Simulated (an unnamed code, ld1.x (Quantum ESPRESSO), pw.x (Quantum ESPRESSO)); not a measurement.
# Equation-of-state test of one TM potential (Ru)

```json
{
  "Element": "Ru",
  "Generator": "ld1.x (Quantum ESPRESSO) 7.5",
  "Type": "norm-conserving Troullier–Martins (Kleinman–Bylander form)",
  "Functional": "PBE",
  "Relativity": "scalar-relativistic",
  "Frozen core": "[Kr]",
  "Valence charge": "8",
  "Reference configuration": "4d7 5s1 5p0",
  "Partial waves": "5s (bound): rc 2.45 bohr; 5p (bound, empty): rc 4.20 bohr; 4d (bound): rc 1.80 bohr",
  "Local potential": "all-electron potential smoothed inside 3.95 bohr (lloc = -1)",
  "Core correction": "none"
}
```

Atomic tests: cutoffs needed: 50 Ry and 60 Ry (the cutoffs (Ry, on a coarse ladder) from which the occupation-weighted sum of valence levels, in a spherical-Bessel basis at the reference potential, stays within 10 and 1 mRy of its value at 400 Ry); ghost test: no extra level below or beside the all-electron valence levels (s, p, d, f tested) (spherical-Bessel basis up to 400 Ry, 20 bohr box); configuration tests: 1 of 7 tests not solved or not reliable.

Crystal test: sc Ru in pw.x 7.5, no spin, 13³ k-points, Fermi–Dirac smearing 0.01 Ry, cutoffs 75/300 Ry. The reference is all-electron LAPW (unnamed code) with the same functional, mesh and smearing; V0 and B0 come from Birch–Murnaghan fits to the pressures at five volumes. Errors are pseudo minus all-electron; Δ is the rms difference of the E(V) curves that follow from these fits, minima aligned, over ±6 % about the mean V0. Mesh and smearing are coarse, so the numbers serve the comparison and aren't converged zero-temperature values; the lattice is a test structure that the element need not adopt.

| V (Å³/atom) | P all-electron (GPa) | P pseudo (GPa) |
| --- | --- | --- |
| 15.074 | 12.76 | 59.38 |
| 15.470 | 5.99 | 47.81 |
| 15.867 | 0.13 | 37.72 |
| 16.264 | -4.94 | 28.92 |
| 16.660 | -9.32 | 21.25 |

All-electron: a0 = 2.513 Å (V0 = 15.88 Å³/atom), B0 = 217.0 GPa.

Pseudopotential: mean pressure error (GPa): +38.09. The pressure does not cross zero within the volumes sampled, so no fit is given. The largest radius (4.20 bohr) exceeds half the bond length (2.37 bohr), so the spheres overlap, which is one possible source of error among others. This is a poor potential for the solid. Atomic configuration tests: 1 of 7 tests not solved or not reliable.

**Question.** At the middle volume, how do free energy and pressure move when the wave cutoff is lowered (ecutrho kept at four times it)?

**Answer.**

```tsv
cutoff (Ry)	shift of F (meV/atom)	shift of P (GPa)
34	+2332.7	-103.75
45	+207.9	-15.90
60	+2.5	+0.12
```

The run at the middle volume (84 k-points, 6 iterations) took about 6.8 s on one core of a shared host (AMD EPYC 9R14, 96 threads, 370 GiB, load 72).
